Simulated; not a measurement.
The elements of this relaxed trial crystal are hidden behind letters.

```
lattice vectors (Å)
   4.1356    0.0000    0.0000
   0.0000    4.1356    0.0000
   0.0000    0.0000    4.1356
fractional positions
X 0.0000 0.0000 0.0000
Z 0.5000 0.0000 0.5000
Z 0.5000 0.5000 0.0000
Z 0.0000 0.5000 0.5000
Q 0.0000 0.5000 0.0000
Q 0.5000 0.5000 0.5000
Q 0.0000 0.0000 0.5000
Q 0.5000 0.0000 0.0000
```

Level of theory: DFT PBE, scalar-relativistic, plane waves, PAW. The final run on the 8-atom cell used 420 eV, a Γ-centred 10×10×10 mesh, 0.10 eV smearing and collinear spin.

* Space group: Pm-3m (No. 221)
* Conventional cell: a = 4.136 Å
* Volume per atom: 8.84 Å³
* Density: 4.34 g/cm³
* Energy over the elements: −1.18 eV/atom
* Gap on the 10×10×10 mesh of the 8-atom cell: 0 eV (a metal)
* Net moment per atom: 0.00 μB

Energies are uncorrected and count from the elements' standard states at the same level.

Problem. X is a d-block element of period 4, Z is a p-block element of period 3 and Q is a p-block element of period 2. Which elements are they?

Solution. X = Ti, Z = Al, Q = N, so the formula is TiAl3N4. Density times volume gives a mean mass of 4.34 × 8.84/1.6605 = 23.1 u per atom, and this set has 23.1 u. Ti is surrounded by 6 N at 2.07 Å and 12 Al at 2.92 Å; Al is surrounded by 6 N at 2.07 Å, 4 Ti at 2.92 Å and 8 Al at 2.92 Å; N on a site of symmetry 4/mmm has 2 Ti at 2.07 Å and 4 Al at 2.07 Å; 1 more site not described. Other sets within the hints have nearly the same mass, so mass alone doesn't settle it; this one was computed.

A later test with randomly moved atoms came back to the same energy, though modes that don't fit the test's cell weren't probed. Another cell of TiAl3N4 relaxed alike but without spin, in P4/mmm, lies 59 meV/atom lower, so this cell isn't the stable form at this level.

Wall time of the runs with 8 atoms in the input, where recorded: PBE single point, 20 s; PBE cell relaxation (3 runs), 1.7 to 5.4 min each. They ran on one thread of Intel Xeon at 2.5 GHz (Skylake/Cascade Lake). Launch command: `dft run input.yaml --threads 1 --pin off --max-ram 2560MiB --backend cpu --events-out ev --progress --plain --runs-dir out`. The times give a sense of scale, and aren't a controlled comparison. The hosts were shared, so the times are rough. The program was a development build.
